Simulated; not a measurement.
# A strain series on ZnO (zincblende): uniaxial along z, other directions held

ZnO built on the zincblende prototype, relaxed with r2SCAN in a PAW code, then strained (uniaxial along z, other directions held; changes of length per length, axes as in the cell below) with the atoms relaxed again within the symmetry that is left. It is cubic, F-43m (No. 216); a = 4.553 Å in the conventional setting, 11.80 Å³ an atom. Around Zn lie 4 O at 1.97 Å; around O lie 4 Zn at 1.97 Å. Values at 0 K without nuclear motion; spin polarisation is off, and the phase may be a hypothetical one.

```
Zn O
1.0
     0.00000    2.27639    2.27639
     2.27639    0.00000    2.27639
     2.27639    2.27639    0.00000
Zn O
1 1
Direct
  0.00000 0.00000 0.00000
  0.25000 0.25000 0.25000
```

Gaps are the least over each mesh (PBE 10×10×10, r2SCAN 10×10×10, HSE06 6×6×6 when unstrained) and the special points, which keep their unstrained names; stress is the change from the unstrained cell, compression positive.

```
strain (%)  gap, PBE (eV)  gap, r2SCAN (eV)  gap, HSE06 (eV)  edges, HSE06  stress along the strain, r2SCAN (GPa)  energy rise, r2SCAN (meV/atom)
     -3.57          0.686             1.121            2.424             Γ                                  +6.48                             8.4
       0.0          0.698             1.129            2.406             Γ                                   0.00                             0.0
     +1.84          0.657             1.087            2.350             Γ                                  -3.20                             2.2
      +4.0          0.609             1.038            2.285             Γ                                  -6.82                            10.2
     +4.47          0.599             1.027            2.271             Γ                                  -7.59                            12.7
```

Between zero and the nearest strains the slope of the HSE06 gap against strain is -0.005 eV per percent for negative and -0.030 for positive strain.

The meshes of the hybrids are coarse, so their gaps aren't converged to the digits shown.

Wall time of the runs with 2 atoms in the input: PBE single point (5 runs), 0.92 to 3.1 s each; r2SCAN single point (5 runs), 2.6 to 5.6 s each; HSE06 single point (5 runs), 13 to 53 s each. They ran on 2 to 4 threads of Arm Neoverse V1 (where recorded). Launch command of the longest: `dft run input.yaml --threads 4 --pin off --max-ram 3686MiB --backend cpu --events-out ev --progress --plain --runs-dir out`. The times give a sense of scale, and aren't a controlled comparison. Some hosts were shared with other jobs. The program was a development build.
